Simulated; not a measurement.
Al2BP3 as one 6-atom ordering (I-4m2) on the zincblende lattice at its r2SCAN geometry, run in a PAW code at 2 levels of theory. (Calculated; spin-unpolarised; the phase may be known or hypothetical.)

The r2SCAN input:
```yaml
crystal:
  lattice:
    - [-1.805833046, 1.805833046, 8.0173500007]
    - [1.805833046, -1.805833046, 8.0173500007]
    - [1.805833046, 1.805833046, -8.0173500007]
  atoms:
    - { symbol: B, position: [0.0, 0.0, 0.0] }
    - { symbol: P, position: [0.4326040718, 0.9326040718, 0.5] }
    - { symbol: Al, position: [0.3405071478, 0.3405071478, 0.0] }
    - { symbol: P, position: [0.75, 0.25, 0.5] }
    - { symbol: Al, position: [0.6594928522, 0.6594928522, 0.0] }
    - { symbol: P, position: [0.0673959282, 0.5673959282, 0.5] }
kpoints:
  mp_grid: { grid: [10, 10, 10] }
  band_path:
    path:
      - [0.0, 0.0, 0.0]
      - [0.0, 0.0, 0.5]
      - [0.25, 0.25, 0.25]
      - [0.0, 0.5, 0.0]
      - [0.5, 0.5, -0.5]
      - [0.2626833365, 0.7373166635, -0.2626833365]
      - [-0.2626833365, 0.2626833365, 0.2626833365]
      - [-0.025366673, 0.025366673, 0.5]
      - [0.5, 0.5, -0.025366673]
    npoints: 1
hamiltonian:
  xc: r2scan
scf:
  occupations: { method: fixed }
  n_extra_bands: 5
output:
  forces: true
  stress: true
  eigenvalues: true
  write_density: true
  write_potential: true
  elf: true
  volumetric_format: npy
```

Main results, then, where recorded, the levels near the gap in eV from the Fermi energy (columns number the bands from 0), one row a point of the path (Γ, X, P, N, M, S, S₀, R, G):
```
Crystal: 6 atoms, lattice volume = 104.579 Å³
Symmetry: 8 space group operations
Space group: I-4m2 (ITA 119)
```
```
Basis set: ecut = 500 eV, 2673 PW (Γ), FFT grids on a1−a2, a2, a1+a3
Bands: 17, of which v1, the nominal top of the filled ones, is band 12 counted from 1 (11 counted from 0)
k-points: 102 of 1000 (time reversal used)
Free energy (F): -3517.417511 eV
Fermi energy:    6.307456 eV
--- Forces (eV/Å), atoms counted from 1 ---
  atom   1  B       0.00000      0.00000      0.00000
  atom   2  P       0.00000      0.00000      0.00352
  atom   3  Al      0.00000      0.00000    -0.00090
  atom   4  P       0.00000      0.00000      0.00000
  atom   5  Al      0.00000      0.00000      0.00090
  atom   6  P       0.00000      0.00000    -0.00352
--- Stress (GPa, compression-positive) ---
       -0.014329       0.000000       0.000000
        0.000000      -0.014329       0.000000
        0.000000       0.000000       0.002415
  P = ⅓ Tr σ = -0.0087 GPa (-0.087 kbar)
```
```tsv
band_7	band_8	band_9	band_10	band_11	band_12	band_13	band_14
-1.692	-1.692	-0.381	0.000	0.000	1.345	1.451	2.841
-4.010	-3.875	-3.848	-3.165	-3.003	1.332	2.008	3.075
-3.995	-3.692	-3.665	-3.238	-3.111	1.593	2.312	2.485
-2.910	-2.579	-1.535	-0.753	-0.692	1.999	3.525	4.121
-1.917	-1.321	-1.321	-0.526	-0.526	1.173	1.596	2.880
-2.589	-2.012	-1.898	-0.788	-0.650	2.018	3.578	3.862
-2.589	-2.012	-1.898	-0.788	-0.650	2.018	3.578	3.862
-4.022	-3.806	-3.795	-3.195	-3.019	1.392	2.058	3.092
-4.022	-3.806	-3.795	-3.195	-3.019	1.392	2.058	3.092
```

With r2SCAN the valence top lies at Γ and the conduction bottom at M, 1.17 eV higher; the smallest vertical gap, at Γ, is 1.35 eV.

HSE06. Against the first input these blocks differ (the band path and keys that only write files left aside):
```yaml
kpoints:
  mp_grid: { grid: [6, 6, 6] }
hamiltonian:
  xc: hse06
```

```
Basis set: ecut = 420 eV, 2047 PW (Γ), FFT grids on a1−a2, a2, a1+a3
Bands: 17, of which v1, the nominal top of the filled ones, is band 12 counted from 1 (11 counted from 0)
k-points: 30 of 216 (time reversal used)
Exchange kernel: α = 0.2500, screened, ω = 0.2079 Å⁻¹, Wigner–Seitz truncation, v(0) = 1046.5137 eV·Å³, q-mesh 6×6×6
hybrid outer 1: dexx = +9.437e-3 eV, tail = 5.19e-6 eV
hybrid outer 2: dexx = +2.701e-7 eV, tail = 3.09e-9 eV, Δε = 9.75e-4 eV, ΔF = 7.61e-4 eV/Å
Free energy (F): -3502.578655 eV
Fermi energy:    5.982292 eV
--- Forces (eV/Å), atoms counted from 1 ---
  atom   1  B       0.00000      0.00000      0.00000
  atom   2  P       0.00000      0.00000      0.10447
  atom   3  Al      0.00000      0.00000      0.00688
  atom   4  P       0.00000      0.00000      0.00000
  atom   5  Al      0.00000      0.00000    -0.00688
  atom   6  P       0.00000      0.00000    -0.10447
--- Stress (GPa, compression-positive) ---
       -0.548196       0.000000       0.000000
        0.000000      -0.548196       0.000000
        0.000000       0.000000      -0.539951
  P = ⅓ Tr σ = -0.5454 GPa (-5.454 kbar)
```
```tsv
band_7	band_8	band_9	band_10	band_11	band_12	band_13	band_14
-1.773	-1.773	-0.371	0.000	0.000	1.847	1.971	3.255
-4.219	-4.047	-4.009	-3.280	-3.152	1.710	2.450	3.503
-4.169	-3.858	-3.825	-3.351	-3.268	1.977	2.722	2.974
-3.038	-2.650	-1.582	-0.796	-0.725	2.530	4.039	4.617
-2.029	-1.372	-1.372	-0.541	-0.541	1.630	2.127	3.339
-2.661	-2.083	-1.957	-0.830	-0.684	2.562	3.988	4.402
-2.661	-2.083	-1.957	-0.830	-0.684	2.562	3.988	4.402
-4.228	-3.968	-3.960	-3.311	-3.169	1.771	2.502	3.520
-4.228	-3.968	-3.960	-3.311	-3.169	1.771	2.502	3.520
```

The HSE06 gap is indirect, 1.63 eV (Γ to M), below the direct gap of 1.85 eV at Γ. With the atoms held, the mean pressure is -0.5 GPa (compression positive). (The program warns that its thresholds are loose for a hybrid's stress.)

The hybrids run on coarser meshes, which limits their stresses and small splittings of levels.

Totals of different functionals can't be compared.

Cost: 5 timed runs behind this (inputs of 6 atoms) took 3 s to 1.8 min of wall time each (median 14 s), on 4 threads of AMD EPYC 9R45 (Zen 5). For example: r2SCAN single point, 7.4 s; r2SCAN relaxation, 24 s; HSE06 single point, 1.8 min. Launch command: `dft run input.yaml --threads 4 --pin off --max-ram 6451MiB --backend cpu --events-out ev --progress --plain --runs-dir out`. This isn't a like-for-like benchmark. The hosts were shared with other jobs. The program was a development build.
